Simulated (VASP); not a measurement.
# HS: relaxation of the atoms

HS, molecule in box, 2 atoms in the cell. PBE; PAW potentials S, H (PBE set).

## Input

INCAR:
```
GGA = PE
PREC = Accurate
ENCUT = 350
EDIFF = 1E-6
ISMEAR = 0
SIGMA = 0.02
LREAL = False
LASPH = True
ALGO = Normal
NELM = 100
IBRION = 2
NSW = 80
EDIFFG = -0.01
ISIF = 2
NCORE = 2
LWAVE = False
LCHARG = False
ISPIN = 2
MAGMOM = 0.5 0.5
LORBIT = 11
NUPDOWN = 1
```

KPOINTS:
```
k-points
0
Gamma
  1 1 1
```

POSCAR:
```
HS
1.0
   10.0000000000      0.0000000000      0.0000000000
    0.0000000000      8.0000000000      0.0000000000
    0.0000000000      0.0000000000      8.0000000000
S H
1 1
Direct
    0.5717430000      0.4936110000      0.5010450000
    0.4312030000      0.4988680000      0.4994610000
```

Commands:
```
cat potpaw_PBE.64/S/POTCAR potpaw_PBE.64/H/POTCAR > POTCAR
mpirun -np 4 vasp_gam > vasp.out
```

## Result

- Ionic steps: 3
- SCF steps in all: 67

Ionic steps:

| Step | Energy (eV) | Largest force (eV/A) | SCF steps |
|---|---|---|---|
| 1 | -5.97061 | 1.0994 | 32 |
| 2 | -5.95899 | 1.5543 | 21 |
| 3 | -5.99985 | 0.0013 | 14 |

VASP 6.6.1 took 49 s on 4 cores (Intel Xeon Platinum 8259CL @ 2.50GHz (Skylake/Cascade Lake)), a shared host.
